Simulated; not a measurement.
Is this In2SbAs structure a true minimum?

The structure comes from a generated guess, relaxed at this level; another structure or a mixture of phases may lie lower.

Level of theory: DFT PBE, scalar-relativistic, plane waves, PAW. Cutoff 420 eV; k points 10×10×8 on the computed 4-atom cell (Γ-centred); Gaussian smearing, width 0.10 eV; no spin polarisation.

The cell below (4 atoms, space group P-4m2 (No. 115)) is relaxed within its symmetry.

```xyz
4
Lattice="4.5326 0.0000 0.0000 0.0000 4.5326 0.0000 0.0000 0.0000 6.4173" Properties=species:S:1:pos:R:3 pbc="T T T"
In    2.2663    0.0000    4.9186
In    0.0000    2.2663    1.4987
Sb    0.0000    0.0000    3.2087
As    2.2663    2.2663    0.0000
```

For the test a repeat of it with 8 atoms (edges 4.53, 6.42, 9.07 Å) was strained at random (σ = 1.5 % a component), the atoms were moved at random (σ = 0.05 Å), and all was relaxed again on a coarse 6×4×4 mesh (in the run’s order of axes) with 0.20 eV smearing, with no symmetry imposed.

Spin–orbit coupling, which can matter for Sb, is left out.

Question: Does it come back?

Answer: It returns, within 1 meV/atom of the unmoved cell on that mesh and with the same symmetry when read at 0.1 Å (Pm at 0.01 Å, so small strains and shifts remain). So it is stable against the distortions that fit this cell and that this random move excites. Modes that don't fit the cell aren't tested.

Wall times, where recorded: PBE single point (8 atoms), 50 s; PBE cell relaxation (2 runs, 4 to 8 atoms), 86 s to 7.9 min each. They ran on one thread of Arm Neoverse V2. Launch command: `dft run input.yaml --threads 1 --pin off --max-ram 3072MiB --backend cpu --events-out ev --progress --plain --runs-dir out`. Each time covers all that its run computed. The hosts were shared, and the program was a development build.
